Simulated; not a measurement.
Method: DFT PBE, scalar-relativistic, plane waves, PAW. Cutoff 420 eV, Γ-centred meshes of about 0.25 Å⁻¹ or finer for metals and 0.3 Å⁻¹ for insulators (2π included), Gaussian smearing. No spin polarisation.

All energies are static (0 K, no zero-point motion).

Compare these two cells of Cu4Ru, each relaxed at this level.

A.

```xyz
5
Lattice="1.3068 0.7545 10.5610 -1.3068 0.7545 10.5610 0.0000 -1.5089 10.5610" Properties=species:S:1:pos:R:3 pbc="T T T"
Cu    0.0000    0.0000    6.3149
Cu    0.0000    0.0000   18.9398
Cu    0.0000    0.0000   25.3680
Cu    0.0000    0.0000   12.7431
Ru    0.0000    0.0000    0.0000
```

B.

```xyz
10
Lattice="2.6341 0.0000 0.0000 -1.3170 2.2812 0.0000 0.0000 0.0000 20.9259" Properties=species:S:1:pos:R:3 pbc="T T T"
Cu    0.0000    1.5208    9.4360
Cu    1.3170    0.7604   11.4899
Cu    0.0000    1.5208   13.5463
Cu    0.0000    1.5208   17.6702
Cu    1.3170    0.7604    3.2557
Cu    0.0000    1.5208    5.3212
Cu    1.3170    0.7604    7.3796
Cu    1.3170    0.7604   15.6047
Ru    0.0000    1.5208    1.0456
Ru    1.3170    0.7604   19.8803
```

**Question.** Which would you expect to be lower, and how large is the difference?

**Answer.** B is lower, by 52 meV/atom. A has Cu and Ru ordered on fcc sites, space group R-3m (No. 166), 12.5 Å³/atom and no gap on its mesh; B has Cu and Ru ordered on hcp sites, space group P-3m1 (No. 164), 12.6 Å³/atom and no gap. Even the lower one lies +0.08 eV/atom against the reference forms of the elements (uncorrected), so neither is stable at this level. In A, Cu on its first site is surrounded by 12 Cu at 2.56–2.61 Å; Cu on its second site is surrounded by 9 Cu at 2.56–2.61 Å and 3 Ru at 2.65 Å; Ru is surrounded by 6 Ru at 2.61 Å and 6 Cu at 2.65 Å. In B, around Cu on its first site lie 12 Cu at 2.56–2.63 Å; around Cu on its second site lie 12 Cu at 2.56–2.63 Å; around Ru lie 9 Ru at 2.59–2.63 Å and 3 Cu at 2.68 Å; 2 more sites not described. Both come from trial cells of a structure search, whose lowest cell (P-3m1, 12.5 Å³/atom) lies 15 meV/atom below the lower of the two.

Trial moments fell under 0.15 μB along the way in P-3m1; another start might hold them. Cells relaxed within their symmetry can be saddle points. Some structure types and database cells were kept out of the candidates from the start, so a known form may be missing.

Wall times, where recorded: PBE single point (10 atoms), 24 s; PBE cell relaxation (3 runs, 5 to 15 atoms), 2.5 to 4.8 min each. They ran on one thread of Arm Neoverse V2. Launch command: `dft run input.yaml --threads 1 --pin off --max-ram 2560MiB --backend cpu --events-out ev --progress --plain --runs-dir out`. The times give a sense of scale, and aren't a controlled comparison. The hosts were shared, so the times are rough. The program was a development build.
